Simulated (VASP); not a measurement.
**BeSe: single point with PBEsol**

The system is BeSe.

```
Be Se
1.0
    -0.01960    2.54854    2.54854
     2.54854   -0.01960    2.54854
     2.54854    2.54854   -0.01960
Be Se
1 1
Direct
  0.99950 0.99950 0.99950
  0.25050 0.25050 0.25050
```

The cell comes from a database or a generator and needn't be the stable form of this composition.

The cell isn't the ideal one: strained cell.

```json
{
  "Program": "VASP 6.6.1",
  "Task": "single point",
  "Functional": "PBEsol",
  "Potentials or basis": "VASP PAW PBE potentials, release 64 (Be, Se)",
  "Cutoff": "520 eV",
  "k mesh": "9 × 9 × 9",
  "Occupations": "gaussian, width 0.02 eV",
  "Spin": "no spin polarisation"
}
```

```json
{"Pressure": "0.9 GPa", "Band gap on the k mesh": "2.45 eV, indirect (least direct gap 4.26 eV)"}
```

Stress tensor (GPa, compression positive):
```
0.89 0.52 0.52
0.52 0.89 0.52
0.52 0.52 0.89
```

Levels at points of the mesh, in eV from the valence-band top:
```
           k point  band 2  band 3  band 4  band 5  band 6  band 7
(0.00, 0.00, 0.00)   -0.09   -0.09    0.00    4.26    4.86    4.86
```

Wall time 29 s on 1 thread of Intel(R) Xeon(R) Platinum 8488C (Sapphire Rapids), on a shared host, peak memory 0.17 GiB.

Caveat: the PAW data sets were made with another functional, which shifts forces and pressure a little; an odd mesh through Γ misses points on the zone boundary, where band edges often lie.
